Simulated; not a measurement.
SrGeO₃ (cubic perovskite) at its r2SCAN geometry, run at 3 levels of theory. The cell comes from a prototype generator: it can be a known phase or a hypothetical one. Spin polarisation is off.

The r2SCAN input:
```yaml
crystal:
  lattice:
    - [3.8028195381, 0.0, 0.0]
    - [0.0, 3.8028195381, 0.0]
    - [0.0, 0.0, 3.8028195381]
  atoms:
    - { symbol: Sr, position: [0.0, 0.0, 0.0] }
    - { symbol: Ge, position: [0.5, 0.5, 0.5] }
    - { symbol: O, position: [0.5, 0.5, 0.0] }
    - { symbol: O, position: [0.5, 0.0, 0.5] }
    - { symbol: O, position: [0.0, 0.5, 0.5] }
kpoints:
  mp_grid: { grid: [6, 6, 6] }
  band_path:
    path: [[0.0, 0.0, 0.0], [0.0, 0.5, 0.0], [0.5, 0.5, 0.0], [0.5, 0.5, 0.5]]
    npoints: 1
hamiltonian:
  xc: r2scan
scf:
  occupations: { method: fixed }
  n_extra_bands: 5
output:
  forces: true
  stress: true
  eigenvalues: true
```

Main results, then, where recorded, the levels near the gap in eV from the Fermi energy (columns number the bands from 0), one row a point of the path (Γ, X, M, R):
```
Crystal: 5 atoms, lattice volume = 54.994 Å³
Symmetry: 48 space group operations
Space group: Pm-3m (ITA 221)
```
```
Basis set: ecut = 500 eV, 1365 PW (Γ)
k-points: 20 of 216
SCF converged after 6 iterations
Free energy (F): -9568.163093 eV
Fermi energy:    10.458468 eV
--- Stress (GPa, compression-positive) ---
        0.012222       0.000000       0.000000
        0.000000       0.012222       0.000000
        0.000000       0.000000       0.012222
  P = ⅓ Tr σ = 0.0122 GPa (0.122 kbar)
```
```tsv
band_16	band_17	band_18	band_19	band_20	band_21	band_22	band_23
-1.345	-1.345	-0.759	-0.759	-0.759	0.952	6.286	6.286
-2.203	-1.736	-1.736	-1.388	-1.388	5.587	8.405	8.698
-2.362	-1.877	-1.877	-1.622	-0.094	8.409	9.177	9.334
-1.597	-1.597	0.000	0.000	0.000	6.926	6.926	6.926
```

r2SCAN gives an indirect gap of 0.95 eV, from R to Γ; the least direct gap is 1.71 eV at Γ.

**Question.** Another run on the same cell gave
```
Basis set: ecut = 420 eV, 1045 PW (Γ)
k-points: 10 of 64
hybrid outer 1: dexx = +1.389e-2 eV, tail = 5.02e-5 eV
hybrid outer 2: dexx = +7.235e-7 eV, tail = 1.88e-8 eV, Δε = 6.13e-3 eV
hybrid SCF converged: 2 outer / 10 inner (+4 warm-up)
Free energy (F): -9547.462086 eV
Fermi energy:    9.516509 eV
--- Stress (GPa, compression-positive) ---
        0.304246       0.000000       0.000000
        0.000000       0.304246       0.000000
        0.000000       0.000000       0.304246
  P = ⅓ Tr σ = 0.3042 GPa (3.042 kbar)
```
```tsv
band_16	band_17	band_18	band_19	band_20	band_21	band_22	band_23
-1.399	-1.399	-0.728	-0.728	-0.728	2.268	7.695	7.695
-2.299	-1.823	-1.823	-1.406	-1.406	7.121	9.917	10.155
-2.486	-1.962	-1.962	-1.448	-0.100	10.072	10.662	10.900
-1.423	-1.423	0.000	0.000	0.000	8.256	8.256	8.256
```
Which level of theory and mesh gave it?

**Answer.** It is DDH-PBE0, judged by the exchange loop and the size of the gap (a near hybrid could fit too), on 4×4×4; the blocks that differ from the first input, but for the band path:
```yaml
crystal:
  host: atoms
kpoints:
  mp_grid: { grid: [4, 4, 4] }
hamiltonian:
  xc:
    exchange: pbe
    correlation: pbe
    exx: { coeff: inverse_dielectric }
```
With DDH-PBE0 the valence top lies at R and the conduction bottom at Γ, 2.27 eV higher; the smallest vertical gap, at Γ, is 3.00 eV. The mean stress, +0.3 GPa, is small, and the program warns that its thresholds are loose for a hybrid's stress.

**Question.** Another run on the same cell gave
```
Basis set: ecut = 420 eV, 1045 PW (Γ)
k-points: 10 of 64
hybrid outer 1: dexx = +2.480e-2 eV, tail = 9.40e-5 eV
hybrid outer 2: dexx = +1.538e-6 eV, tail = 4.66e-8 eV, Δε = 6.75e-3 eV
hybrid SCF converged: 2 outer / 10 inner (+4 warm-up)
Free energy (F): -9548.073869 eV
Fermi energy:    9.214062 eV
--- Stress (GPa, compression-positive) ---
       -1.086467       0.000000       0.000000
        0.000000      -1.086467       0.000000
        0.000000       0.000000      -1.086467
  P = ⅓ Tr σ = -1.0865 GPa (-10.865 kbar)
```
```tsv
band_16	band_17	band_18	band_19	band_20	band_21	band_22	band_23
-1.420	-1.420	-0.719	-0.719	-0.719	2.728	8.156	8.156
-2.319	-1.849	-1.849	-1.409	-1.409	7.634	10.404	10.645
-2.515	-1.984	-1.984	-1.407	-0.100	10.648	11.168	11.404
-1.382	-1.382	0.000	0.000	0.000	8.736	8.736	8.736
```
Which level of theory and mesh gave it?

**Answer.** It is PBE0, judged by the exchange loop and the size of the gap (a near hybrid could fit too), on 4×4×4; the blocks that differ from the first input, but for the band path:
```yaml
kpoints:
  mp_grid: { grid: [4, 4, 4] }
hamiltonian:
  xc: pbe0
```
The PBE0 gap is indirect, 2.73 eV (R to Γ), below the direct gap of 3.45 eV at Γ. The mean pressure is -1.1 GPa (compression positive), so PBE0 would shrink the cell's volume. (The program warns that its thresholds are loose for a hybrid's stress.)

The hybrids run on coarser meshes, which limits their stresses and small splittings of levels.

Totals of different functionals can't be compared.

Spin-orbit coupling is left out.

The meshes of the hybrids are coarse, so their gaps aren't converged to the digits shown.

Timing: 7 timed runs behind this (inputs of 5 atoms) took 0.69 to 15 s of wall time each (median 3.4 s), on 4 threads of Intel Xeon 6975P-C (Granite Rapids). Among them: PBE band structure, 0.69 s; r2SCAN single point, 0.94 s; PBE relaxation, 2.8 s; r2SCAN relaxation, 3.4 s; PBE0 single point, 8.8 s. Launch command: `dft run input.yaml --threads 4 --pin off --max-ram 7372MiB --backend cpu --events-out ev --progress --plain --runs-dir out`. Each time covers all that its run computed. The machines were shared, so the times are rough. The program was a development build.
